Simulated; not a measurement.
Strain and the gap of LiBr (rocksalt)

Rocksalt LiBr, relaxed with r2SCAN. The symmetry is Fm-3m (No. 225, cubic); a = 5.479 Å in the conventional setting, 20.56 Å³ an atom. Li is surrounded by 6 Br at 2.74 Å; Br is surrounded by 6 Li at 2.74 Å.

The axes x, y and z are those of this cell:
```
Li Br
1.0
     0.00000    2.73957    2.73957
     2.73957    0.00000    2.73957
     2.73957    2.73957    0.00000
Li Br
1 1
Direct
  0.00000 0.00000 0.00000
  0.50000 0.50000 0.50000
```

Unstrained: PBE gives an indirect gap of 4.985 eV, from Γ–K (0.22 of the way from Γ) to Γ; the least direct gap is 4.991 eV at Γ. Least and direct gap differ so little that the kind isn't settled. The r2SCAN gap is indirect, 5.877 eV (Γ–K (0.22 of the way from Γ) to Γ), below the direct gap of 5.879 eV at Γ. Least and direct gap differ so little that the kind isn't settled. With HSE06 the valence top lies at Γ–K (0.22 of the way from Γ) and the conduction bottom at Γ, 6.209 eV higher; the smallest vertical gap, at Γ, is 6.213 eV. Least and direct gap differ so little that the kind isn't settled. Meshes: PBE 8×8×8, r2SCAN 8×8×8, HSE06 6×6×6. Strains are changes of length per length, and xy shears are angles. After each strain the atoms were relaxed again with r2SCAN within the symmetry that the strain leaves, so tilts or polar shifts that break it weren't tested; points keep the names that they have in the unstrained zone. Spin-unpolarised throughout; all numbers are computed.

Changes of the least gap in eV (an overlap counts as a negative gap):

| strain | volume change (%) | space group | PBE | r2SCAN | HSE06 | G0W0@PBE (mesh) | energy rise, r2SCAN (meV/atom) |
| --- | --- | --- | --- | --- | --- | --- | --- |
| xy shear, engineering strain (angle) +2.5 % | 0.0 | Immm | -0.079 | -0.084 | -0.083 | -0.09 | 0.9 |
| uniaxial +2.5 % along x | +2.5 | I4/mmm | -0.143 | -0.158 | -0.154 | -0.15 | 1.7 |
| uniaxial -2.5 % along z | -2.5 | I4/mmm | +0.095 | +0.103 | +0.100 | +0.08 | 2.2 |
| isotropic -0.5 % on every length | -1.5 | Fm-3m | +0.068 | +0.075 | +0.072 | +0.07 | 0.4 |
| epitaxial -1.5 % in the xy plane, free normal strain +1.18 % | -1.8 | I4/mmm | +0.042 | +0.047 | +0.043 | +0.03 | 1.7 |

Unstrained, G0W0@PBE with 171 empty bands, a screening cutoff of 150 eV and a 4×4×4 mesh gives 7.21 eV on its mesh; the band count follows the volume. G0W0 here is at a finite number of bands, screening cutoff and k mesh, not at the basis limit.

Xy shear, engineering strain (angle) +2.5 %. r2SCAN: the gap goes from 5.877 to 5.793 eV (-0.084 eV); least and direct gap lie within 0.04 eV, so its kind isn't settled. HSE06: the gap goes from 6.209 to 6.126 eV (-0.083 eV); the edges go from Γ–K (0.22) → Γ to Γ–K (0.18) → Γ. Stress change with r2SCAN, compression positive: xx +0.02, yy +0.02, zz -0.01, xy -0.53 GPa.

Uniaxial +2.5 % along x, other directions held. HSE06: the gap goes from 6.209 to 6.055 eV (-0.154 eV); least and direct gap lie within 0.04 eV, so its kind isn't settled. Stress change with r2SCAN, compression positive: xx -1.03, yy -0.42, zz -0.42 GPa.

Uniaxial -2.5 % along z, other directions held. HSE06: the gap goes from 6.209 to 6.309 eV (+0.100 eV); least and direct gap lie within 0.04 eV, so its kind isn't settled. Stress change with r2SCAN, compression positive: xx +0.48, yy +0.48, zz +1.41 GPa.

Isotropic -0.5 % on every length. HSE06: the gap goes from 6.209 to 6.281 eV (+0.072 eV). Stress change with r2SCAN, compression positive: xx +0.43, yy +0.43, zz +0.43 GPa. For HSE06, dE_g/d ln V = -4.8 eV over this step.

Epitaxial -1.5 % in the xy plane, free normal strain +1.18 %. HSE06: the gap goes from 6.209 to 6.252 eV (+0.043 eV); least and direct gap lie within 0.04 eV, so its kind isn't settled. Stress change with r2SCAN, compression positive: xx +0.87, yy +0.87, zz -0.01 GPa.

The runs are scalar-relativistic, without spin-orbit coupling.

Where an edge lies off the special points, it is a point of the mesh or the k point where a search put PBE's edge or least direct gap, reused for the other functionals, whose own edges may lie a little apart.

The meshes of the hybrids are coarse, so their gaps aren't converged to the digits shown.

Run times: 24 timed runs behind this (inputs of 2 atoms) took 0.53 to 37 s of wall time each (median 6.7 s), on 4 threads of Arm Neoverse V1. Among them: PBE single point (6 runs), 0.53 to 1.6 s each; r2SCAN single point (6 runs), 1.3 to 2.8 s each; HSE06 single point (6 runs), 17 to 37 s each. Launch command: `dft run input.yaml --threads 4 --pin off --max-ram 4608MiB --backend cpu --events-out ev --progress --plain --runs-dir out`. This isn't a like-for-like benchmark. The hosts were shared, so the times are rough. The program was a development build.
